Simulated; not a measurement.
## A low-energy model for OsBr3 (honeycomb trihalide sheet): bands, U and J

Wanted: the parameters of a Hubbard-Kanamori model for OsBr3 (honeycomb trihalide sheet).

Program: an electronic-structure code. Level of theory: non-magnetic LDA, then constrained RPA, plane waves, PAW. Results are calculated unless marked as measured.

## Step 1: The structure

The cell holds 8 atoms: 2 Os and 6 Br. Cell: a = 6.154 Å, b = 6.154 Å, c = 29.859 Å, α = 90.0°, β = 90.0°, γ = 120.0°. Vacuum lies along c.

The structure was relaxed with LDA. The structure was generated from a model, not taken from a measurement. The runs that relaxed it are not among those shown. The program's search for lower electronic states was switched off, so nothing shows that the state found is the lowest. Spin-orbit coupling is left out unless a step names it. The default PAW set here is soft_2. Its files were made with PBE. The Coulomb interaction is cut off across the vacuum.

## Step 2: LDA bands and orbital weights

This step: DFT, LDA, plane waves, PAW.

The input, input.yaml:

```yaml
crystal:
  lattice:
    - [5.02432477, -2.51216238, 2.51216238]
    - [-2.51216238, -2.51216238, -5.02432477]
    - [17.23921716, 17.23921716, -17.23921716]
  atoms:
    - { symbol: Os, position: [0.3333333333, 0.6666666667, 0.3186555567] }
    - { symbol: Os, position: [0.6666666667, 0.3333333333, 0.3186555567] }
    - { symbol: Br, position: [0.3422438051, 0.0, 0.3658588838] }
    - { symbol: Br, position: [0.0, 0.3422438051, 0.3658588838] }
    - { symbol: Br, position: [0.6577561949, 0.6577561949, 0.3658588838] }
    - { symbol: Br, position: [0.6577561949, 0.0, 0.2714522297] }
    - { symbol: Br, position: [0.0, 0.6577561949, 0.2714522297] }
    - { symbol: Br, position: [0.3422438051, 0.3422438051, 0.2714522297] }
  periodic: [true, true, false]
kpoints:
  mp_grid: { grid: [6, 6, 1] }
  band_path:
    path:
      - [0.0, 0.0, 0.0]
      - [0.5, 0.0, 0.0]
      - [0.33333333, 0.33333333, 0.0]
      - [0.0, 0.0, 0.0]
    npoints: 10
hamiltonian:
  xc: lda
scf:
  occupations: { method: gaussian, width: 0.08 }
  n_extra_bands: 24
  max_iter: 150
  lower_state_search: "off"
output:
  eigenvalues: true
  forces: true
  stress: true
  fatbands: true
  write_density: true
  write_potential: true
  elf: true
  volumetric_format: npy
```

Launch:

```bash
$ dft run input.yaml --threads 8 --pin off --max-ram 14745MiB --backend cpu --events-out ev --progress --plain --runs-dir out
```

Numbers of over 12 decimals in the logs are rounded to 6 here.

What it wrote:

```text
Warning: crystal.periodic: the lattice vector that does not repeat stood 1e-7° off the slab's normal, 29.859 Å along it as the deck builds it. The run solves the slab on a vector along the normal, 29.859 Å long, with every atom where it was (on the deck's vector they left 27.04 Å outside them, and the widest stretch free of ions among them is 1.41 Å). A fractional position that the run reports is one of the run's cel [...]
crystal.periodic: the lattice vector that does not repeat stood 1e-7° off the slab's normal, 29.859 Å along it as the deck builds it. The run solves the slab on a vector along the normal, 29.859 Å long, with every atom where it was (on the deck's vector they left 27.04 Å outside them, and the widest stretch free of ions among them is 1.41 Å). A fractional position that the run reports is one of the run's cell, which  [...]
scf.n_extra_bands = 24 over 37 filled bands (N_el = 74.0): the run solves 61 bands
Engine: dft, aarch64-unknown-linux-gnu
Pseudopotentials: kind: paw
Pseudopotential: Os, paw, valence charge 16, recommended cutoff 420 eV (normal), Os.paw
Pseudopotential: Br, paw, valence charge 7, recommended cutoff 420 eV (normal), Br.paw
Functional definition: SPW92
  exchange = slater_x
  correlation = pw_c
Crystal: 8 atoms, lattice volume = 979.164 Å³
Basis set: ecut = 420 eV, 19113 PW (Γ)
Bands: 61, of which v1, the nominal top of the filled ones, is band 37 counted from 1 (36 counted from 0)
Symmetry: 12 space group operations
Space group: P-31m (ITA 162), of the structure as read, at distance tolerance 9.9e-5 Å
k-points: 7 of 36
Non-local potential: Os, projectors of the file, l = 0: 3, l = 1: 2, l = 2: 2, l = 3: 1
Non-local potential: Br, projectors of the file, l = 0: 2, l = 1: 2, l = 2: 2
PAW form: soft (Blöchl's): semilocal exchange-correlation on the pseudo side does not see the compensation charge
PAW frozen core: Os, regenerated for the run's functional, and the local potential with it (the file was generated under x = pbe(κ = 0.804, μ = 0.219515), c = pbe(β = 0.066725))
PAW frozen core: Br, regenerated for the run's functional, and the local potential with it (the file was generated under x = pbe(κ = 0.804, μ = 0.219515), c = pbe(β = 0.066725))
PAW one-centre angular grid: Os, 590 points (default); XC on 64 Gauss nodes
PAW one-centre angular grid: Br, 110 points (default); XC on 64 Gauss nodes
Initial density: superposition of atomic densities (neutral atoms: chi_scale 0, normalization atom), corrected by the library's trained network
Initial wavefunctions: pseudopotential atomic-orbital guess
Functional: x = slater, c = lda
SCF iter   1: F=—  HF=-38399.877092 eV  |F-HF|=—  |Δ(HF+E_count)|=         —  Δρ=4.66e-3  dr2=7.99e-2  ethr=1.77e-3  ⟨swp⟩=13.7  Hψ=3486  notcnv=0  defer=59
preconditioner: auto → LDOS  [metal: Δε(μ)=0.042 eV  Ē_g=11.840 eV  σ=0.080 eV  W_gap=0.29  n_scr=94 (ndim 8)  ℏωp=9.0 eV  f_vac=0.770  D(μ)=14.87/eV (n_scr^D=80)  β→1.0]
SCF iter   2: F=—  HF=-38399.873610 eV  |F-HF|=—  |Δ(HF+E_count)|=   3.48e-3  Δρ=3.02e-3  dr2=5.54e-2  ethr=1.08e-4  ⟨swp⟩=3.0  Hψ=891  notcnv=0  defer=133
SCF iter   3: F=—  HF=-38399.859444 eV  |F-HF|=—  |Δ(HF+E_count)|=   1.42e-2  Δρ=7.05e-4  dr2=7.54e-3  ethr=7.48e-5  ⟨swp⟩=2.4  Hψ=541  notcnv=0  defer=133
SCF iter   4: F=—  HF=-38399.858576 eV  |F-HF|=—  |Δ(HF+E_count)|=   8.67e-4  Δρ=4.45e-4  dr2=4.14e-3  ethr=1.02e-5  ⟨swp⟩=2.1  Hψ=460  notcnv=0  defer=133
SCF iter   5: F=—  HF=-38399.858238 eV  |F-HF|=—  |Δ(HF+E_count)|=   3.38e-4  Δρ=2.64e-4  dr2=1.65e-3  ethr=5.60e-6  ⟨swp⟩=1.1  Hψ=295  notcnv=0  defer=133
SCF iter   6: F=—  HF=-38399.858210 eV  |F-HF|=—  |Δ(HF+E_count)|=   2.86e-5  Δρ=5.45e-5  dr2=3.84e-5  ethr=2.23e-6  ⟨swp⟩=2.0  Hψ=458  notcnv=0  defer=133
SCF iter   7: F=—  HF=-38399.858157 eV  |F-HF|=—  |Δ(HF+E_count)|=   5.25e-5  Δρ=2.55e-5  dr2=1.55e-5  ethr=5.19e-8  ⟨swp⟩=3.3  Hψ=745  notcnv=0  defer=133
SCF iter   8: F=—  HF=-38399.858157 eV  |F-HF|=—  |Δ(HF+E_count)|=   6.14e-7  Δρ=1.21e-5  dr2=3.37e-6  ethr=2.09e-8  ⟨swp⟩=2.1  Hψ=420  notcnv=0  defer=133
SCF iter   9: F=—  HF=-38399.858156 eV  |F-HF|=—  |Δ(HF+E_count)|=   2.76e-7  Δρ=2.35e-6  dr2=1.62e-7  ethr=4.55e-9  ⟨swp⟩=2.4  Hψ=470  notcnv=0  defer=132
SCF iter  10: F=-38399.858156 eV  HF=-38399.858156 eV  |F-HF|=5.88e-9  |Δ(HF+E_count)|=   8.14e-9  Δρ=4.18e-7  dr2=1.51e-9  ethr=1.35e-10  ⟨swp⟩=50.1  Hψ=6115  notcnv=0
SCF 1 converged in 10 iterations: F = -38399.858156 eV  dr2 = 1.51e-9
  greatest PAW one-centre occupation: 1.000 electrons in one spin orbital (limit 2), on the Os atom at site 1 (counted from 0), in its partial waves of l = 0
NSCF: frozen V_eff on 31 k-points
WARN: The output density's exchange-correlation potential varies sharply where the density is thin. Do not read a vacuum level from v_tot or v_xc, or from such a field of the output density. On a cell that repeats whose density bears no net charge and no dipole along the vacuum's axis use v_es (v_loc + v_h of the components); under efield.dipole_correction with no amplitude use v_es + v_field, which holds any externa [...]
SCF converged after 10 iterations
Free energy (F): -38399.858156 eV
Harris-Foulkes:  -38399.858156 eV  (|F-HF|=5.88e-9)
Internal energy: -38399.802446 eV  (E = F + TS)
E sigma→0 (E₀):  -38399.830301 eV
Entropy (-TS):   -0.055710 eV (-6.964 meV/atom)
Fermi energy:    -5.281733 eV
--- Per-component energies (eV) ---
  E_band       = -1627.149703
  E_kinetic    = 1938.211379
  E_local      = -97231.356092  (includes V_loc(G=0)·N_el)
  E_nonlocal   = 440.699400
  E_hartree    = 47463.063854
  E_xc         = -2095.203112
  E_vxc        = -1194.221442  (∫ρ·V_xc dr)
  E_paw        = -30461.598458  (= ΣΔE_a)
  E_vpaw       = -506.607602  (= ΣTr[D̂ρ^β])
  E_aug_tail   = -0.000129  (compensation charges beyond the density's cutoff)
  E_ewald      = 41544.416177
  E_core_change = 1.964536  (= ΣΔE_core)
  E_smearing   = -0.055710  (= −TS)
  E_closure    = 0.000000  (closes the sum)
  Σ components = -38399.858156   (vs F -38399.858156, Δ=0.00e0)
--- Forces (eV/Å), atoms counted from 1 ---
  atom   1  Os     0.00000000     0.00000000    -0.00000000
  atom   2  Os    -0.00000000    -0.00000000     0.00000000
  atom   3  Br     0.00145767    -0.00990707     0.00990707
  atom   4  Br    -0.00990707    -0.00990707    -0.00145767
  atom   5  Br    -0.00990707     0.00145767     0.00990707
  atom   6  Br    -0.00145767     0.00990707    -0.00990707
  atom   7  Br     0.00990707     0.00990707     0.00145767
  atom   8  Br     0.00990707    -0.00145767    -0.00990707
  max |Σ_I F_I| component: 8.67e-18 eV/Å
--- 2D stress c σ (N/m, compression-positive) ---
        0.014821      -0.007410       0.007410
       -0.007410       0.014821       0.007410
        0.007410       0.007410       0.014821
  P = ½ c Tr σ = 0.0222 N/m
--- Band table (eV; the first three rows and the last of 7) ---
  k-point 0: bands = [... 33 lower, -5.9948, -5.9948, -5.8749, -5.2800, -5.2800, -3.1285, -3.1285, -2.8788, ... 20 higher]
  k-point 1: bands = [... 33 lower, -5.8941, -5.7972, -5.6197, -5.3622, -5.3113, -3.2671, -3.2385, -2.9565, ... 20 higher]
  k-point 2: bands = [... 33 lower, -6.0126, -5.6601, -5.4913, -5.3558, -5.2588, -3.3932, -3.3363, -2.9597, ... 20 higher]
  k-point 6: bands = [... 33 lower, -6.0469, -5.9192, -5.7642, -5.1958, -5.1958, -3.1342, -3.0675, -3.0675, ... 20 higher]
  ° read free of the cell's end (the report's vacuum.weakly_bound_levels)
  °? not known for the slab's own: over its row's bound_up_to_ev there, or no deeper under its free states than its continued_xc_part_ev in size
```

The job ended after 24 s (8 threads of Arm Neoverse V2, shared host; peak memory 2.6 GiB).

The column dr2 measures how far the density is from self-consistency, as an energy; F and HF (Harris–Foulkes) agree once it is small.

Electronic bands along the path, in eV, zero at the Fermi level:

| point | band 34 | band 35 | band 36 | band 37 | band 38 | band 39 | band 40 | band 41 |
| --- | --- | --- | --- | --- | --- | --- | --- | --- |
| Γ | -0.71 | -0.71 | -0.59 | 0.00 | 0.00 | 2.15 | 2.15 | 2.40 |
| halfway | -0.63 | -0.41 | -0.23 | -0.08 | -0.06 | 1.92 | 1.96 | 2.33 |
| M | -0.94 | -0.41 | -0.19 | -0.08 | 0.12 | 1.83 | 2.08 | 2.32 |
| halfway | -0.85 | -0.43 | -0.39 | 0.02 | 0.11 | 1.98 | 2.11 | 2.35 |
| K | -0.77 | -0.64 | -0.48 | 0.09 | 0.09 | 2.15 | 2.21 | 2.21 |
| halfway | -0.78 | -0.34 | -0.28 | -0.05 | -0.03 | 1.79 | 2.12 | 2.27 |
| Γ | -0.71 | -0.71 | -0.59 | 0.00 | 0.00 | 2.15 | 2.15 | 2.40 |

Of the projections kept (Os 5d, Br 4p), the largest for each band there; the rest of the weight can lie on other orbitals:

| point | band 34 | band 35 | band 36 | band 37 | band 38 | band 39 | band 40 | band 41 |
| --- | --- | --- | --- | --- | --- | --- | --- | --- |
| Γ | Os 5d 0.73 | Os 5d 0.73 | Os 5d 0.70 | Os 5d 0.71 | Os 5d 0.71 | Os 5d 0.53 | Os 5d 0.53 | Br 4p 0.49 |
| M | Os 5d 0.63 | Os 5d 0.81 | Os 5d 0.77 | Os 5d 0.56 | Os 5d 0.72 | Os 5d 0.49 | Os 5d 0.53 | Os 5d 0.51 |
| K | Os 5d 0.54 | Os 5d 0.66 | Os 5d 0.87 | Os 5d 0.73 | Os 5d 0.73 | Os 5d 0.53 | Os 5d 0.51 | Os 5d 0.51 |
| Γ | Os 5d 0.73 | Os 5d 0.73 | Os 5d 0.70 | Os 5d 0.71 | Os 5d 0.71 | Os 5d 0.53 | Os 5d 0.53 | Br 4p 0.49 |

Valence density in the ca plane at fractional y = 0.333, with atoms of Os and Br within 0.2 Å of it. It is the smooth field of the valence electrons, not physical close to the nuclei.

Ten steps, logarithmic in the rise over the least value, from '0' (0.0 e/Å³) to '9' (7.7 e/Å³), each cell a mean:
```
00000000000000000000111124554553100000000000
00000000000000000001112234555542100000000000
00000000000000000011224554444321000000000000
00000000000000000011236887533210000000000000
00000000000000000001248999742100000000000000
00000000000000000001248999742100000000000000
00000000000000000012346898532100000000000000
00000000000000000123444565422100000000000000
00000000000000001245555433221100000000000000
00000000000000001355455421111000000000000000
00000000000000002455355421110000000000000000
00000000000000001355555321111100000000000000
00000000000000001235554222222210000000000000
00000000000000000122332223445431000000000000
00000000000000000001111124555542100000000000
00000000000000000000011124543553100000000000
```
Columns run along c (16.0 Å, from fractional 0.03 to 0.56 of the cell), rows up along a (6.2 Å). Atoms in or near the plane, at fractional coordinates: Os at (0.32, 0.67), Br at (0.37, 0.00), Br at (0.27, 0.34).

Electrostatic potential energy in the ca plane at fractional y = 0.333, with atoms of Os and Br within 0.2 Å of it. With pseudopotentials it is smooth inside the atoms' cores, unlike the true potential.

Ten even steps from '0' (-61 eV) to '9' (0 eV), each cell a mean:
```
99999999999999999999999997200059999999999999
99999999999999999999999988621489999999999999
99999999999999999999998767888899999999999999
99999999999999999999985213689999999999999999
99999999999999999999972000489999999999999999
99999999999999999999972000489999999999999999
99999999999999999999984112689999999999999999
99999999999999999998887657899999999999999999
99999999999999999974347889999999999999999999
99999999999999999840004899999999999999999999
99999999999999999830003899999999999999999999
99999999999999999850005899999999999999999999
99999999999999999986568999999999999999999999
99999999999999999999999999866799999999999999
99999999999999999999999998500279999999999999
99999999999999999999999997100059999999999999
```
Columns run along c (16.0 Å, from fractional 0.03 to 0.56 of the cell; values clipped at the 3rd and 97th percentile), rows up along a (6.2 Å). Atoms in or near the plane, at fractional coordinates: Os at (0.32, 0.67), Br at (0.37, 0.00), Br at (0.27, 0.34).

(Part 1 of 2 ends here.)

[Paths, hosts, dates, memory and timing lines, banners, echoed tables and standing remarks are left out of the program output.]

[Logs are printed without paths, hosts, clocks, repeated set-up lines and the standing remarks that a program may print on its own settings, such as how far it seeks lower states.]

[Runs of the session that timed out or met a known fault of the program may be left out.]

[Hosts, paths, dates, database ids (printed as entryN), source tags and the programs' standing remarks are cut or masked in the printed files.]
